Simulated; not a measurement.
All numbers below come from an electronic-structure code, DFT PBE, scalar-relativistic, plane waves, PAW. Settings: cutoff 420 eV, Γ-centred meshes spaced at most about 0.3 Å⁻¹, and about 0.25 Å⁻¹ or finer for metals (2π included), Gaussian smearing. No spin polarisation.

All energies are static (0 K, no zero-point motion).

Problem. Which of these relaxed structures of CaHf3O2 is the lowest in energy?
A. Space group Cmmm (No. 65), orthorhombic, a = 5.761 Å, b = 14.169 Å, c = 2.979 Å. Ca has 2 Ca at 2.98 Å and 4 Hf at 3.24 Å; around Hf on a site of symmetry m2m lie 4 O at 2.20 Å, 2 Hf at 2.98 Å and 4 Hf at 3.18–3.23 Å; around Hf on a site of symmetry mmm lie 2 Hf at 2.98 Å, 4 Hf at 3.18 Å, 4 Ca at 3.24 Å and 4 O at 3.82 Å; O is surrounded by 4 Hf at 2.20 Å, 4 O at 2.88–2.98 Å and 2 Hf at 3.82 Å.
B. Space group P6/mmm (No. 191), hexagonal, a = 6.386 Å, c = 2.877 Å. Around Ca lie 2 Ca at 2.88 Å and 12 Hf at 3.50 Å; Hf has 4 O at 2.34 Å, 2 Hf at 2.88 Å, 4 Hf at 3.19 Å and 4 Ca at 3.50 Å; O is surrounded by 6 Hf at 2.34 Å and 2 O at 2.88 Å.
C. Space group P-3m1 (No. 164), trigonal, a = 3.344 Å, c = 10.725 Å. Ca has 6 Ca at 3.34 Å and 6 Hf at 3.45 Å; Hf on a site of symmetry -3m has 6 O at 2.26 Å and 12 Hf at 3.16–3.34 Å; around Hf on a site of symmetry 3m lie 3 O at 2.35 Å, 9 Hf at 3.16–3.34 Å and 3 Ca at 3.45 Å; around O lie 6 Hf at 2.26–2.35 Å.

Solution. C. The next of these, A, lies 66 meV/atom higher. Counting O atoms around Ca and Hf (those within 1.25 times the shortest such distance or 1.15 times the sum of covalent radii, 1.27 where that leaves under three; a plus sign parts nearer from farther groups; the shortest distance is added where it exceeds 1.18 times the sum of covalent radii; a slash parts the counts of unlike sites): C has Ca 6+6 from 4.6 Å, Hf 3/6; A has Ca 8 from 4.1 Å, Hf 4/4 from 3.8 Å; B has Ca 6 from 3.7 Å, Hf 4. All come from invented guesses.

These runs have no spin–orbit coupling, which can matter for Hf. Cells relaxed within their symmetry can be saddle points. Some candidate types were left out of the draw beforehand, so a known form may be missing.
